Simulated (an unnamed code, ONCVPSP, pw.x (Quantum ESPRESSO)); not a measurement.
## From atom to crystal: ONCV potential for K (Z = 19)

- Element: K
- Generator: ONCVPSP 4.0.1.1 (patched build)
- Type: optimised norm-conserving Vanderbilt (ONCV)
- Functional: PBEsol
- Relativity: scalar-relativistic
- Frozen core: [Ne]
- Valence charge: 9
- Reference configuration: 3s2 3p6 4s0.5 4p0.5
- Partial waves: 3s+4s: rc 2.50 bohr, ncon 3, nbas 7, qcut 4.8 1/bohr, 3 projectors, debl 2.6 Ha; 3p+4p: rc 2.00 bohr, ncon 4, nbas 7, qcut 7.3 1/bohr, 2 projectors; d scattering state at 0.46 Ha: rc 2.10 bohr, ncon 4, nbas 7, qcut 5.2 1/bohr, 1 projector
- Local potential: polynomial inside 1.65 bohr (lpopt 4, dvloc0 -1 Ha)
- Core correction: Teter function, fcfact 3.5, rcfact 1.55

Atomic tests: cutoffs needed: 13 Ha and 16 Ha (the cutoffs (Ha) at which the residual kinetic energy of the hardest occupied pseudo-wave falls to 1 and 0.1 mHa per electron); ghost test: no bound ghost flagged; no localised positive-energy state flagged; largest excitation error: -0.1 meV (all-electron minus pseudo) for 3s2 3p6 4s0 4p0, out of 4 test configurations.

Crystal test: bcc K in pw.x 7.5, no spin, 9³ k-points, Fermi–Dirac smearing 0.01 Ry, cutoffs 50/200 Ry. The reference is all-electron LAPW (unnamed code) with the same functional, mesh and smearing; V0 and B0 come from Birch–Murnaghan fits to the pressures at five volumes. Errors are pseudo minus all-electron; Δ is the rms difference of the E(V) curves that follow from these fits, minima aligned, over ±6 % about the mean V0. Mesh and smearing are coarse, so the numbers serve the comparison and aren't converged zero-temperature values; the lattice is a test structure that the element need not adopt.

```
V (Å³/atom)  P all-electron (GPa)  P pseudo (GPa)
     67.914                  0.19            0.20
     69.701                  0.08            0.09
     71.488                 -0.01           -0.01
     73.275                 -0.10           -0.09
     75.062                 -0.17           -0.17
```

All-electron: a0 = 5.222 Å (V0 = 71.21 Å³/atom), B0 = 3.6 GPa.

Pseudopotential: mean pressure error (GPa): +0.01; a0 (Å): 5.226; a0 error (%): +0.07; B0 error (%): -0.5; Δ (meV/atom): 0.1.

Question: At the middle volume, how do free energy and pressure move when the wave cutoff is lowered (ecutrho kept at four times it)?

Answer:

```tsv
cutoff (Ry)	shift of F (meV/atom)	shift of P (GPa)
22	+431.5	-4.54
30	+31.7	-0.48
40	+0.8	-0.02
```

The run at the middle volume (35 k-points, 8 iterations) took about 29 s on one core of a shared host (Neoverse-N1, 64 threads, 124 GiB, load 56).
